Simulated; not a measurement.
Theory: DFT PBE, scalar-relativistic, plane waves, PAW. Settings: cutoff 420 eV, Γ-centred meshes spaced at most about 0.3 Å⁻¹, and about 0.25 Å⁻¹ or finer for metals (2π included), Gaussian smearing. No spin polarisation.

All energies are static (0 K, no zero-point motion).

Two forms of Ge3I were relaxed alike.

A.

```
Ge I
1.0
     4.37808    0.00000    0.00000
    -2.18904    3.79153    0.00000
     0.00000    0.00000   14.69124
Ge I
6 2
Direct
  0.00000 0.00000 0.09092
  0.00000 0.00000 0.90908
  0.33333 0.66667 0.47879
  0.66667 0.33333 0.52121
  0.33333 0.66667 0.94139
  0.66667 0.33333 0.05861
  0.33333 0.66667 0.30184
  0.66667 0.33333 0.69816
```

B.

```
Ge I
1.0
     3.38042    1.95169    8.16077
    -3.38042    1.95169    8.16077
     0.00000   -3.90337    8.16077
Ge I
6 2
Direct
  0.18072 0.18072 0.18072
  0.56053 0.88218 0.21963
  0.21963 0.56053 0.88218
  0.88218 0.21963 0.56053
  0.50858 0.50858 0.50858
  0.93824 0.93824 0.93824
  0.04543 0.04543 0.04543
  0.80614 0.80614 0.80614
```

Problem. Which form is favoured at zero pressure, and by what margin per atom?

Solution. A is lower, by 55 meV/atom. A has space group P-3m1 (No. 164), 30.5 Å³/atom and no gap on its mesh; B has space group R3 (No. 146), 40.4 Å³/atom and a gap of 0.40 eV. Counting Ge atoms around I (those within 1.25 times the shortest such distance or 1.15 times the sum of covalent radii; a slash parts the counts of unlike sites), A has I 1 and B has I 1/4. A and B both hold Ge–Ge nets. Even the lower one lies +0.14 eV/atom against the reference forms of the elements (uncorrected), so neither is stable at this level. In A, Ge on its first site has 4 Ge at 2.57–2.67 Å and 3 Ge at 3.35 Å; Ge on its second site has 1 I at 2.60 Å and 3 Ge at 2.60 Å; I is surrounded by 1 Ge at 2.60 Å; 1 more site not described. In B, around Ge on a site of symmetry 3 lie 3 Ge at 2.49 Å and 1 I at 3.31 Å; Ge on a site of symmetry 1 has 3 Ge at 2.49–2.55 Å and 1 I at 2.99 Å; I on its first site is surrounded by 1 Ge at 2.62 Å and 1 Ge at 3.31 Å; 3 more sites not described. Both come from invented guesses.

No dispersion correction is applied, so the spacing and binding between layers, chains or molecules are poorly described (P-3m1, R3), and this can change margins and order among such cells. These runs have no spin–orbit coupling, which can matter for I. Kohn–Sham gaps at this level usually fall short of measured ones. The missing spin–orbit coupling can work the other way here. Cells relaxed within their symmetry can be saddle points.
